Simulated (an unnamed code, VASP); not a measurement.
# Se: VASP beside the unnamed code

```
CELL_PARAMETERS angstrom
1.56988 -4.57058 0.00000
1.56988 4.57058 0.00000
-0.13332 0.00000 3.77988
ATOMIC_POSITIONS crystal
Se 0.86900 0.13100 0.25000
Se 0.13100 0.86900 0.75000
```

Alike in both runs: task relaxation of cell and atoms; functional PBE; k mesh 6 × 6 × 4; occupations gaussian, width 0.1 eV; no spin polarisation.

|  | VASP | unnamed code |
| --- | --- | --- |
| version | VASP 6.6.1 | unnamed code |
| potentials or method | VASP PAW PBE potentials, release 64 (Se) | scalar-relativistic, plane waves, PAW |
| plane-wave cutoff (eV) | 600 | 420 |
| valence electrons in the cell | 12 | 32 |

The unnamed code gave:

| Property | Result |
| --- | --- |
| gap on the k mesh at the Fermi level, each at its own relaxed structure (eV) | none |
| relaxed volume (Å³/atom) | 22.51 |
| relaxed cell length with the largest relative difference (Å) | 3.758 |
| energy change over the relaxation (meV/atom) | -286 |

Which values does VASP return?

gap on the k mesh at the Fermi level, each at its own relaxed structure (eV): none; relaxed volume (Å³/atom): 22.48; relaxed cell length with the largest relative difference (Å): 3.750; energy change over the relaxation (meV/atom): -285.

A gap of «none» marks a metal or a gap that the smearing closes. The two sets of potentials don't hold the same shells in valence.

Caveats: the k mesh is coarse (spacing up to 0.42 Å⁻¹), so the values aren't converged; the volume moved by over 15 %.
